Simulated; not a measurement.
# Cd4Se3S: rattling a relaxed structure

It was reached by relaxing an invented guess, and it needn't be the stable form of this composition.

Method: DFT PBE, scalar-relativistic, plane waves, PAW. Settings: cutoff 420 eV, Γ-centred mesh 6×6×6 on the computed 8-atom cell, Gaussian smearing of 0.02 eV; no spin polarisation.

The cell below (8 atoms, space group P-43m (No. 215)) is relaxed within its symmetry.

```
CELL_PARAMETERS angstrom
6.12794 0.00000 0.00000
0.00000 6.12794 0.00000
0.00000 0.00000 6.12794
ATOMIC_POSITIONS crystal
Cd 0.75610 0.75610 0.24390
Cd 0.75610 0.24390 0.75610
Cd 0.24390 0.75610 0.75610
Cd 0.24390 0.24390 0.24390
Se 0.00000 0.50000 0.50000
Se 0.50000 0.00000 0.50000
Se 0.50000 0.50000 0.00000
S 0.00000 0.00000 0.00000
```

For the test it was strained at random (σ = 1.5 % a component), the atoms were moved at random (σ = 0.05 Å), and all was relaxed again on a coarse 2×2×2 mesh (in the run’s order of axes) with 0.10 eV smearing, with no symmetry imposed.

Question: What happens?

Answer: It returns, within 1 meV/atom of the unmoved cell on that mesh and with the same symmetry when read at 0.1 Å (P1 at 0.01 Å, so small strains and shifts remain). So it is stable against the distortions that fit this cell and that this random move excites. Modes that don't fit the cell aren't tested.

Wall times with 8 atoms in the input, where recorded: PBE single point, 6 s; PBE cell relaxation (2 runs), 43 s to 2.4 min each. They ran on one thread of AMD EPYC 7R43 (Zen 3). Launch command: `dft run input.yaml --threads 1 --pin off --max-ram 2560MiB --backend cpu --events-out ev --progress --plain --runs-dir out`. This isn't a like-for-like benchmark. The hosts were shared with other jobs. The program was a development build.
